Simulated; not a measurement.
# HRu20 slab: levels of theory

Aim: for HRu20 slab, compare levels of theory; the runs are relaxing the atoms, phonons and single point.

Program: an electronic-structure code. Level of theory: DFT PBE, scalar-relativistic, plane waves, PAW, and further levels as typed in the inputs. These are calculated values, not measurements.

### Step 1. The system as given

It takes space group P3m1 (No. 156, trigonal). The conventional cell has a = 5.412 Å, b = 5.412 Å, c = 24.564 Å, α = 90.00°, β = 90.00°, γ = 120.00°. Ru (site symmetry 3m) is surrounded by 9 Ru at 2.65 to 2.71 Å. Ru (site symmetry m) is surrounded by 9 Ru at 2.65 to 2.71 Å. Ru (site symmetry m) has 12 Ru at 2.65 to 2.71 Å as nearest neighbours. Around Ru (site symmetry 3m) lie 12 Ru at 2.65 to 2.71 Å. Only part of the 11 independent sites is listed.

Structure file:

```cif
data_structure
_symmetry_space_group_name_H-M 'P3m1'
_symmetry_Int_Tables_number 156
_cell_length_a 5.4120
_cell_length_b 5.4120
_cell_length_c 24.5640
_cell_angle_alpha 90.000
_cell_angle_beta 90.000
_cell_angle_gamma 120.000
_cell_volume 623.08
loop_
_atom_site_label
_atom_site_type_symbol
_atom_site_symmetry_multiplicity
_atom_site_Wyckoff_symbol
_atom_site_fract_x
_atom_site_fract_y
_atom_site_fract_z
_atom_site_occupancy
Ru1 Ru 1 b 0.33333 0.66667 0.32568 1
Ru2 Ru 3 d 0.83333 0.66667 0.32568 1
Ru3 Ru 3 d 0.50000 0.00000 0.41284 1
Ru4 Ru 1 a 0.00000 0.00000 0.41284 1
Ru5 Ru 1 b 0.33333 0.66667 0.50000 1
Ru6 Ru 3 d 0.83333 0.66667 0.50000 1
Ru7 Ru 3 d 0.50000 0.00000 0.58716 1
Ru8 Ru 1 a 0.00000 0.00000 0.58716 1
Ru9 Ru 1 b 0.33333 0.66667 0.67432 1
Ru10 Ru 3 d 0.83333 0.66667 0.67432 1
H1 H 1 a 0.00000 0.00000 0.71707 1
```

### Step 2. Relaxing the atoms: HRu20 slab, no spin

input.yaml reads:

```yaml
crystal:
  lattice:
    - [5.412, 0.0, 0.0]
    - [2.706, 4.6869294853, 0.0]
    - [0.0, 0.0, 24.564]
  atoms:
    - { symbol: Ru, position: [0.0, 0.0, 0.3256798567] }
    - { symbol: Ru, position: [0.5, 0.0, 0.3256798567] }
    - { symbol: Ru, position: [0.0, 0.5, 0.3256798567] }
    - { symbol: Ru, position: [0.5, 0.5, 0.3256798567] }
    - { symbol: Ru, position: [-0.1666666667, 0.3333333333, 0.4128399284] }
    - { symbol: Ru, position: [0.3333333333, 0.3333333333, 0.4128399284] }
    - { symbol: Ru, position: [-0.1666666667, 0.8333333333, 0.4128399284] }
    - { symbol: Ru, position: [0.3333333333, 0.8333333333, 0.4128399284] }
    - { symbol: Ru, position: [0.0, 0.0, 0.5] }
    - { symbol: Ru, position: [0.5, 0.0, 0.5] }
    - { symbol: Ru, position: [0.0, 0.5, 0.5] }
    - { symbol: Ru, position: [0.5, 0.5, 0.5] }
    - { symbol: Ru, position: [-0.1666666667, 0.3333333333, 0.5871600716] }
    - { symbol: Ru, position: [0.3333333333, 0.3333333333, 0.5871600716] }
    - { symbol: Ru, position: [-0.1666666667, 0.8333333333, 0.5871600716] }
    - { symbol: Ru, position: [0.3333333333, 0.8333333333, 0.5871600716] }
    - { symbol: Ru, position: [0.0, 0.0, 0.6743201433] }
    - { symbol: Ru, position: [0.5, 0.0, 0.6743201433] }
    - { symbol: Ru, position: [0.0, 0.5, 0.6743201433] }
    - { symbol: Ru, position: [0.5, 0.5, 0.6743201433] }
    - { symbol: H, position: [0.3333333333, 0.3333333333, 0.7170656245] }
scf:
  occupations: { method: gaussian, width: 0.1 }
output:
  forces: true
  write_density: true
  write_potential: true
  elf: true
  volumetric_format: npy
hamiltonian:
  xc: pbe
kpoints:
  mp_grid: { grid: [8, 8, 1] }
efield:
  axis: 3
  dipole_correction: true
relax:
  f_tol: 0.005
  max_steps: 80
  constraints: [{ sites: [0, 1, 2, 3, 4, 5, 6, 7, 8, 9, 10, 11] }]
  escape_saddle: false
```

Command:

```console
> dft run input.yaml --threads 4 --pin off --max-ram 12288MiB --backend cpu --events-out ev --progress --plain --runs-dir out
```

What it wrote:

```text
Warning: RAYON_NUM_THREADS=4 ignored (pool sized by the plan → 4); use --threads N
Engine: dft, aarch64-unknown-linux-gnu
Pseudopotentials: kind: paw
Pseudopotential: Ru, paw, valence charge 16, recommended cutoff 420 eV (normal), Ru.paw
Pseudopotential: H, paw, valence charge 1, recommended cutoff 420 eV (normal), H.paw
Functional definition: PBE
  parameter kappa = 0.804
  parameter beta = 0.06672455060314922
  exchange = pbe_x(kappa = kappa, mu = beta*pi^2/3)
  correlation = pbe_c(beta = beta)
Crystal: 21 atoms, lattice volume = 623.082 Å³
Basis set: ecut = 420 eV, 12125 PW (Γ), exchange–correlation on 80×80×360 points (8 copies of the dense FFT grid, shifted against one another)
Bands: 193, of which v1, the nominal top of the filled ones, is band 161 counted from 1 (160 counted from 0)
Symmetry: 6 space group operations
Space group: P3m1 (ITA 156), of the structure as read, at distance tolerance 8.5e-5 Å
k-points: 10 of 64 (time reversal used)
Non-local potential: Ru, projectors of the file, l = 0: 3, l = 1: 2, l = 2: 2, l = 3: 1
Non-local potential: H, projectors of the file, l = 0: 2, l = 1: 1
PAW form: soft (Blöchl's): semilocal exchange-correlation on the pseudo side does not see the compensation charge
PAW one-centre angular grid: Ru, 590 points (default); XC on 64 Gauss nodes
PAW one-centre angular grid: H, 110 points (default); XC on 64 Gauss nodes
Initial density: superposition of atomic densities (neutral atoms: chi_scale 0, normalization atom), corrected by the library's trained network
Initial wavefunctions: pseudopotential atomic-orbital guess
Functional: x = pbe(κ = 0.804, μ = 0.2195149727645171), c = pbe(β = 0.06672455060314922)
SCF iter   1: F=—  HF=-117581.792233 eV  |F-HF|=—  |Δ(HF+E_count)|=         —  Δρ=1.13e-2  dr2=8.15e0  ethr=1.77e-3  p=0.011 e·Å  D=3.20e-3 V/Å  ΔV_dip=-0.08 eV  dr2_dipole=2.18e0  V_vac-E_F(+/−)=4.58/4.66 eV  ⟨swp⟩=7.1  Hψ=7895  notcnv=0  defer=1
efield: sawtooth ramp at fractional position 0.9714 (placed from the atoms, in the widest stretch of the axis that holds none; the zero of the levels goes with the place), width 0.1000; the density the first Hamiltonian is built on has a dipole p = 0.011 e·Å; the dipole correction subtracts the counter field D = 3.20e-3 V/Å, which shifts the + side's vacuum level by -0.08 eV against the − side's; the planar-averaged density in the ramp window peaks in size at 6.6e-5 e/Å³
preconditioner: auto → LDOS  [metal: Δε(μ)=0.015 eV  Ē_g=4.449 eV  σ=0.100 eV  W_gap=0.08  n_scr=138 (ndim 8)  ℏωp=18.9 eV  f_vac=0.505  D(μ)=24.43/eV (n_scr^D=188)  β→1.0]
SCF iter   2: F=—  HF=-117581.705801 eV  |F-HF|=—  |Δ(HF+E_count)|=   8.64e-2  Δρ=3.73e-3  dr2=1.09e-1  ethr=1.77e-3  p=-0.009 e·Å  D=-2.58e-3 V/Å  ΔV_dip=0.06 eV  dr2_dipole=4.16e-3  V_vac-E_F(+/−)=4.96/4.90 eV  ⟨swp⟩=1.0  Hψ=2220  notcnv=0  defer=9
SCF iter   3: F=—  HF=-117581.701530 eV  |F-HF|=—  |Δ(HF+E_count)|=   4.27e-3  Δρ=1.83e-3  dr2=4.41e-2  ethr=3.41e-5  p=-0.005 e·Å  D=-1.54e-3 V/Å  ΔV_dip=0.04 eV  dr2_dipole=1.86e-3  V_vac-E_F(+/−)=5.00/4.96 eV  ⟨swp⟩=3.4  Hψ=4149  notcnv=0  defer=36
SCF iter   4: F=—  HF=-117581.697917 eV  |F-HF|=—  |Δ(HF+E_count)|=   3.61e-3  Δρ=5.43e-4  dr2=3.66e-3  ethr=1.37e-5  p=-0.006 e·Å  D=-1.73e-3 V/Å  ΔV_dip=0.04 eV  dr2_dipole=2.99e-4  V_vac-E_F(+/−)=5.01/4.97 eV  ⟨swp⟩=2.1  Hψ=2468  notcnv=0  defer=36
SCF iter   5: F=—  HF=-117581.697756 eV  |F-HF|=—  |Δ(HF+E_count)|=   1.61e-4  Δρ=9.12e-5  dr2=1.38e-4  ethr=1.14e-6  p=-0.005 e·Å  D=-1.58e-3 V/Å  ΔV_dip=0.04 eV  dr2_dipole=2.38e-5  V_vac-E_F(+/−)=5.01/4.98 eV  ⟨swp⟩=2.0  Hψ=2417  notcnv=0  defer=36
SCF iter   6: F=—  HF=-117581.698517 eV  |F-HF|=—  |Δ(HF+E_count)|=   7.61e-4  Δρ=3.24e-5  dr2=1.57e-5  ethr=4.30e-8  p=-0.005 e·Å  D=-1.53e-3 V/Å  ΔV_dip=0.04 eV  dr2_dipole=6.94e-7  V_vac-E_F(+/−)=5.02/4.98 eV  ⟨swp⟩=3.3  Hψ=4026  notcnv=0  defer=12
SCF iter   7: F=—  HF=-117581.698519 eV  |F-HF|=—  |Δ(HF+E_count)|=   2.28e-6  Δρ=1.32e-5  dr2=2.51e-6  ethr=4.90e-9  p=-0.005 e·Å  D=-1.44e-3 V/Å  ΔV_dip=0.04 eV  dr2_dipole=2.64e-8  V_vac-E_F(+/−)=5.02/4.98 eV  ⟨swp⟩=2.1  Hψ=2611  notcnv=0  defer=12
SCF iter   8: F=-117581.698520 eV  HF=-117581.698520 eV  |F-HF|=3.21e-8  |Δ(HF+E_count)|=   6.43e-7  Δρ=5.06e-6  dr2=4.32e-7  ethr=1.95e-10  p=-0.005 e·Å  D=-1.40e-3 V/Å  ΔV_dip=0.03 eV  dr2_dipole=2.55e-8  V_vac-E_F(+/−)=5.02/4.99 eV  ⟨swp⟩=12.0  Hψ=15953  notcnv=0
SCF 1 converged in 8 iterations: F = -117581.698520 eV  dr2 = 4.32e-7
relax step   1: F+E_penalty+E_count = -117581.69852005 eV  Δ(F+E_penalty+E_count) = +0.000e0 eV  max|allowed force component| = 6.888e-1 eV/Å  Δτ_max = 0.0000 Å  (8 SCF iters, dr2 threshold 6.25e-7 eV, accepted)
[... from here on, the SCF cycles and remarks between the steps are left out ...]
relax step   2: F+E_penalty+E_count = -117581.74658362 eV  Δ(F+E_penalty+E_count) = -4.806e-2 eV  max|allowed force component| = 4.749e-1 eV/Å  Δτ_max = 0.0939 Å  (6 SCF iters, dr2 threshold 2.97e-5 eV, accepted)
relax step   3: F+E_penalty+E_count = -117581.76512079 eV  Δ(F+E_penalty+E_count) = -1.854e-2 eV  max|allowed force component| = 1.327e-1 eV/Å  Δτ_max = 0.0388 Å  (6 SCF iters, dr2 threshold 1.41e-5 eV, accepted)
relax step   4: F+E_penalty+E_count = -117581.76810132 eV  Δ(F+E_penalty+E_count) = -2.981e-3 eV  max|allowed force component| = 8.277e-2 eV/Å  Δτ_max = 0.0105 Å  (5 SCF iters, dr2 threshold 1.38e-6 eV, accepted)
relax step   5: F+E_penalty+E_count = -117581.76934188 eV  Δ(F+E_penalty+E_count) = -1.241e-3 eV  max|allowed force component| = 3.809e-2 eV/Å  Δτ_max = 0.0187 Å  (6 SCF iters, dr2 threshold 5.35e-7 eV, accepted)
relax step   6: F+E_penalty+E_count = -117581.76959888 eV  Δ(F+E_penalty+E_count) = -2.570e-4 eV  max|allowed force component| = 6.525e-3 eV/Å  Δτ_max = 0.0058 Å  (5 SCF iters, dr2 threshold 3.07e-7 eV, accepted)
relax step   7: F+E_penalty+E_count = -117581.76960316 eV  Δ(F+E_penalty+E_count) = -4.282e-6 eV  max|allowed force component| = 1.383e-3 eV/Å  Δτ_max = 0.0003 Å  (4 SCF iters, accepted)
NSCF: frozen V_eff on 10 k-points
the band table was solved once a step of the walk had ended and its energy, with any forces and stress, was formed, with the checks that follow a solve (8404 applications of the Hamiltonian). They found nothing against the state; the energy, forces and stress were not computed again (output.eigenvalues in the input reference)
SCF converged after 4 iterations
Free energy (F): -117581.769603 eV
Harris-Foulkes:  -117581.769603 eV  (|F-HF|=1.49e-8)
Internal energy: -117581.646857 eV  (E = F + TS)
E sigma→0 (E₀):  -117581.708230 eV
Entropy (-TS):   -0.122747 eV (-5.845 meV/atom)
Fermi energy:    7.533322 eV
Dipole field:    D = 0.000381 V/Å  (p = 0.001312 e·Å, saw-weighted, corrected)
Work function:   Φ+ = 4.9801 eV   Φ− = 4.9894 eV
Levels:          The Fermi level and band energies are counted from a zero that moves with the ramp; work functions are not
--- Per-component energies (eV) ---
  E_band       = -6136.558404
  E_kinetic    = 10284.217605
  E_local      = -512955.533315  (includes V_loc(G=0)·N_el)
  E_nonlocal   = 6869.518458
  E_hartree    = 249441.789984
  E_xc         = -3808.822073
  E_vxc        = -4780.669458  (∫ρ·V_xc dr)
  E_paw        = -69217.389705  (= ΣΔE_a)
  E_vpaw       = -4437.741422  (= ΣTr[D̂ρ^β])
  E_aug_tail   = -0.004999  (compensation charges beyond the density's cutoff)
  E_efield     = 0.000000  (sawtooth field / dipole correction)
  E_vefield    = 0.062520  (∫n·V_field dr)
  E_ewald      = 201804.577187
  E_smearing   = -0.122747  (= −TS)
  E_closure    = -0.000000  (closes the sum)
  Σ components = -117581.769603   (vs F -117581.769603, Δ=0.00e0)
--- Forces (eV/Å), atoms counted from 1 ---
  atom   1  Ru     0.00000000    -0.00000000     0.54779024
  atom   2  Ru     0.00000000    -0.01899146     0.57431745
  atom   3  Ru    -0.01644708     0.00949573     0.57431745
  atom   4  Ru     0.01644708     0.00949573     0.57431745
  atom   5  Ru    -0.00000000     0.00110419    -0.64541700
  atom   6  Ru    -0.00000000     0.00000000    -0.66400354
  atom   7  Ru    -0.00095625    -0.00055209    -0.64541700
  atom   8  Ru     0.00095625    -0.00055209    -0.64541700
  atom   9  Ru     0.00000000     0.00000000    -0.02706406
  atom  10  Ru     0.00000000    -0.04863840     0.11871165
  atom  11  Ru    -0.04212209     0.02431920     0.11871165
  atom  12  Ru     0.04212209     0.02431920     0.11871165
  atom  13  Ru     0.00000000     0.00045362     0.00055814
  atom  14  Ru    -0.00000000     0.00000000    -0.00138281
  atom  15  Ru    -0.00039284    -0.00022681     0.00055814
  atom  16  Ru     0.00039284    -0.00022681     0.00055814
  atom  17  Ru     0.00000000    -0.00000000    -0.00090133
  atom  18  Ru    -0.00000000     0.00016615     0.00027571
  atom  19  Ru     0.00014389    -0.00008308     0.00027571
  atom  20  Ru    -0.00014389    -0.00008308     0.00027571
  atom  21  H      0.00000000    -0.00000000     0.00024401
  max |Σ_I F_I| component: 2.04e-5 eV/Å
--- Band table (eV; the first three rows and the last of 10) ---
  k-point 0: bands = ["-65.6655", "-65.6314", "-65.5353", "-65.5353", "-65.5156", "-65.5156", "-65.5151", "-65.5085", "-65.4794", "-65.4037", "-65.3998", "-65.3998", "-65.2611", "-65.1678", "-65.1678", "-65.1538", "-65.1323", "-65.0551", "-65.0529", "-65.0529", "-36.0662", "-36.0588", "-36.0500", "-36.0500", "-36.0169", "-36.0161", "-36.0161", "-35.9173", "-35.9157", "-35.9157", "-35.8111", "-35.7433", "-35.7433", "-35.7430", "-35.6157", "-35.5960", "-35.5960", "-35.4722", "-35.4459", "-35.4459", "-35.4368", "-35.4345", "-35.4345", "-35.3868", "-35.3829", "-35.3829", "-35.3723", "-35.3254", "-35.3126", "-35.3126", "-35.2508", "-35.2484", "-35.2484", "-35.2237", "-35.2237", "-35.2039", "-35.2039", "-35.1991", "-35.1970", "-35.1970", "-35.1074", "-35.1074", "-35.0829", "-35.0528", "-35.0517", "-35.0517", "-35.0154", "-35.0139", "-35.0139", "-35.0093", "-35.0093", "-34.9730", "-34.9678", "-34.8936", "-34.8919", "-34.8919", "-34.8265", "-34.8265", "-34.7246", "-34.7246", "-0.2209", "0.3247", "0.9872", "1.3969", "1.4384", "1.4438", "1.4438", "1.4698", "1.4698", "1.4827", "1.4968", "1.4968", "1.5243", "1.8511", "1.8775", "1.9181", "1.9181", "2.3213", "2.3773", "2.3773", "2.6138", "2.6406", "2.6406", "3.0050", "3.0794", "3.0814", "3.0814", "3.3483", "3.3483", "3.5555", "3.8595", "3.8595", "4.5527", "4.7231", "4.7231", "4.7369", "4.7369", "4.7514", "4.7602", "4.7602", "4.8657", "4.8724", "4.9297", "4.9297", "5.0675", "5.0675", "5.1553", "5.3641", "5.3641", "5.5262", "5.5262", "5.5340", "5.6324", "5.6324", "5.7363", "6.0120", "6.0144", "6.0144", "6.4748", "6.5355", "6.5355", "6.6458", "6.6458", "6.6586", "6.6870", "6.6870", "6.7791", "6.7791", "6.8037", "7.1835", "7.3145", "7.3145", "8.0120", "8.0281", "8.0281", "8.0788", "8.1283", "8.1283", "8.2143", "8.2143", "8.4425", "8.4735", "8.4735", "8.5693", "8.5979", "8.5979", "8.6936", "8.6936", "8.9429", "8.9429", "8.9778", "8.9837", "8.9837", "9.0010", "9.1048", "9.1147", "9.1147", "9.2716", "9.2730", "9.2730", "9.4517", "9.4604", "9.4627", "9.4627", "9.5713", "9.5713", "9.5718", "10.0030", "10.0030", "10.4884", "10.5277", "10.5277", "10.9219"]
[... 3 lines left out ...]
--- Relaxed structure (7 steps of the walk, 7 accepted, 0 SCFs on fresh bases) ---
  F+E_penalty+E_count = -117581.76960316 eV   max|allowed force component| = 1.383e-3 eV/Å
  atoms:
    - { symbol: Ru, position: [-2.5552752152891428e-17, -2.5552752152891428e-17, 0.32567985670000005] }
    - { symbol: Ru, position: [0.5, -2.5552752152891428e-17, 0.32567985670000005] }
    - { symbol: Ru, position: [-2.7755575615628914e-17, 0.5, 0.32567985670000005] }
    - { symbol: Ru, position: [0.5, 0.5, 0.32567985670000005] }
    - { symbol: Ru, position: [-0.1666666666666667, 0.33333333333333326, 0.41283992840000006] }
    - { symbol: Ru, position: [0.33333333333333337, 0.3333333333333333, 0.41283992840000006] }
    - { symbol: Ru, position: [-0.16666666666666666, 0.8333333333333333, 0.41283992840000006] }
    - { symbol: Ru, position: [0.33333333333333337, 0.8333333333333333, 0.41283992840000006] }
    - { symbol: Ru, position: [-2.5552752152891428e-17, -2.5552752152891428e-17, 0.5] }
    - { symbol: Ru, position: [0.5, -2.5552752152891428e-17, 0.5] }
    - { symbol: Ru, position: [-2.7755575615628914e-17, 0.5, 0.5] }
    - { symbol: Ru, position: [0.5, 0.5, 0.5] }
    - { symbol: Ru, position: [-0.166520950086749, 0.33304190017349783, 0.5878531280192103] }
    - { symbol: Ru, position: [0.33333333333333337, 0.3333333333333333, 0.5877677635058718] }
    - { symbol: Ru, position: [-0.1665209500867489, 0.833479049913251, 0.5878531280192103] }
    - { symbol: Ru, position: [0.333041900173498, 0.833479049913251, 0.5878531280192103] }
    - { symbol: Ru, position: [-2.6866753046851622e-17, -2.5552752152891428e-17, 0.6720618790374503] }
    - { symbol: Ru, position: [0.5045743129466921, -0.009148625893384098, 0.6735274203297671] }
    - { symbol: Ru, position: [-0.009148625893384027, 0.504574312946692, 0.6735274203297671] }
    - { symbol: Ru, position: [0.5045743129466922, 0.504574312946692, 0.6735274203297671] }
    - { symbol: H, position: [0.33333333333333337, 0.3333333333333333, 0.7143863257704806] }
```

Run time: 3.1 min. Hardware: 4 threads of Arm Neoverse V2, shared host; peak memory 3.1 GiB.

The steps of the relaxation:

| step | E - E(step 1) (eV/cell) | largest force component (eV/Å) |
| --- | --- | --- |
| 1 | 0.0000 | 0.6888 |
| 2 | -0.0481 | 0.4749 |
| 3 | -0.0666 | 0.1327 |
| 4 | -0.0696 | 0.0828 |
| 5 | -0.0708 | 0.0381 |
| 6 | -0.0711 | 0.0065 |
| 7 | -0.0711 | 0.0014 |

Step 1 is the start.

The cell repeats along c, and a dipole correction in the vacuum removes the field between the copies.

Atoms 1, 2, 3, 4, 5, 6, 7, 8, 9, 10, 11, 12 (counted from 1; the input counts from 0) are held at their places.

Density in a lattice plane of the grid's cell (edges 5.41 and 24.56 Å, at 0.333 of the third edge), which holds Ru and H.

Values in e/Å³, 12 rows by 6 columns:
```
0.00 0.00 0.00 0.00 0.00 0.00
0.00 0.00 0.00 0.00 0.00 0.00
0.02 0.04 0.08 0.04 0.02 0.02
1.14 0.85 0.28 0.95 1.02 0.33
1.06 1.17 9.80 1.06 1.17 9.79
1.21 1.08 0.31 1.21 1.08 0.31
1.07 1.18 9.83 1.07 1.18 9.83
1.12 1.00 0.31 1.12 1.01 0.31
0.02 0.02 0.02 0.02 0.02 0.02
0.00 0.00 0.00 0.00 0.00 0.00
0.00 0.00 0.00 0.00 0.00 0.00
0.00 0.00 0.00 0.00 0.00 0.00
```
Columns run along the first of these edges and rows up along the second, over one cell in 6 and 12 even steps from the bottom left corner. Atoms in the plane (fractional): Ru at (0.83, 0.41), Ru at (0.33, 0.41), Ru at (0.83, 0.59), Ru at (0.33, 0.59), H at (0.33, 0.71).

ELF in the same plane.

Ten even steps from '0' (0.00) to '9' (0.93):
```
000000
000000
000000
000000
128211
229223
223223
335335
223223
333333
223223
335335
223223
223223
111111
000000
000000
000000
000000
000000
```
Columns run along the first of these edges and rows up along the second, over one cell in 6 and 20 even steps from the bottom left corner. Atoms in the plane (fractional): Ru at (0.83, 0.41), Ru at (0.33, 0.41), Ru at (0.83, 0.59), Ru at (0.33, 0.59), H at (0.33, 0.71).

Both are smooth fields of the valence electrons: close to the nuclei they are not physical.

Outside the cores ELF peaks at 1.00 at H.

### Step 3. Phonons

It takes the final geometry of step 2.

input.yaml reads:

```yaml
crystal:
  lattice:
    - [5.412, 0.0, 0.0]
    - [2.706, 4.6869294853, 0.0]
    - [0.0, 0.0, 24.564]
  atoms:
    - { symbol: Ru, position: [0.0, 0.0, 0.3256798567] }
    - { symbol: Ru, position: [0.5, 0.0, 0.3256798567] }
    - { symbol: Ru, position: [0.0, 0.5, 0.3256798567] }
    - { symbol: Ru, position: [0.5, 0.5, 0.3256798567] }
    - { symbol: Ru, position: [-0.1666666667, 0.3333333333, 0.4128399284] }
    - { symbol: Ru, position: [0.3333333333, 0.3333333333, 0.4128399284] }
    - { symbol: Ru, position: [-0.1666666667, 0.8333333333, 0.4128399284] }
    - { symbol: Ru, position: [0.3333333333, 0.8333333333, 0.4128399284] }
    - { symbol: Ru, position: [0.0, 0.0, 0.5] }
    - { symbol: Ru, position: [0.5, 0.0, 0.5] }
    - { symbol: Ru, position: [0.0, 0.5, 0.5] }
    - { symbol: Ru, position: [0.5, 0.5, 0.5] }
    - { symbol: Ru, position: [-0.1665209501, 0.3330419002, 0.587853128] }
    - { symbol: Ru, position: [0.3333333333, 0.3333333333, 0.5877677635] }
    - { symbol: Ru, position: [-0.1665209501, 0.8334790499, 0.587853128] }
    - { symbol: Ru, position: [0.3330419002, 0.8334790499, 0.587853128] }
    - { symbol: Ru, position: [0.0, 0.0, 0.672061879] }
    - { symbol: Ru, position: [0.5045743129, -0.0091486259, 0.6735274203] }
    - { symbol: Ru, position: [-0.0091486259, 0.5045743129, 0.6735274203] }
    - { symbol: Ru, position: [0.5045743129, 0.5045743129, 0.6735274203] }
    - { symbol: H, position: [0.3333333333, 0.3333333333, 0.7143863258] }
scf:
  occupations: { method: gaussian, width: 0.1 }
output: {}
hamiltonian:
  xc: pbe
kpoints:
  mp_grid: { grid: [8, 8, 1] }
efield:
  axis: 3
  dipole_correction: true
phonons:
  method: fd
  supercell: [1, 1, 1]
  amplitude: 0.015
  rigid_motions: translations
  displaced_sites: [20]
```

Command:

```console
> dft run input.yaml --threads 4 --pin off --max-ram 12288MiB --backend cpu --events-out ev --progress --plain --runs-dir out
```

What it wrote, shortened:

```text
Warning: RAYON_NUM_THREADS=4 ignored (pool sized by the plan → 4); use --threads N
[...]
[... 4 set-up lines as earlier in the session ...]
[...]
Crystal: 21 atoms, lattice volume = 623.082 Å³
Basis set: ecut = 420 eV, 12125 PW (Γ), exchange–correlation on 80×80×360 points (8 copies of the dense FFT grid, shifted against one another)
Bands: 193, of which v1, the nominal top of the filled ones, is band 161 counted from 1 (160 counted from 0)
[... 1 set-up line as earlier in the session ...]
k-points: 10 of 64 (time reversal used)
[...]
--- Phonons: 2 displaced members + reference (amplitude 0.015 Å, Σ member SCF iterations 15) ---
  symmetry images taken by strict's conditions (phonons.symmetry_images: auto; settled by no image being taken that strict refuses)
  force constants formed among 1 of 21 sites (H 20); the other 20 at rest. The modes move the named sites alone.
  the frequencies, the zero-point energy and the sums are of the block with the acoustic sum rule laid on its rows. Row sums over every site: 4.6e-6 eV/Å² at the most
  transpose residual: 5.4e-16 eV/Å²
  largest component of a force at the reference: 2.4e-4 eV/Å on a named site, 6.6e-1 eV/Å on a site at rest
  frequencies among the named sites at Γ of the cell (cm⁻¹): 774.57 774.57 1082.38
  unstable modes among the named sites: 0
  frequencies as built, with no sum rule (cm⁻¹): 774.57 774.57 1082.38
  zero-point energy: 0.163134 eV/cell   skipped modes (ω ≤ 0): 0
  not written: the harmonic force-constant file, the file of eigenvectors (these modes' are written with the force constants), the density of states and the dispersion, which are of every site
```

It took 2.8 min on 4 threads of Arm Neoverse V2, shared host; peak memory 3.6 GiB.

(Part 1 of 2 ends here.)
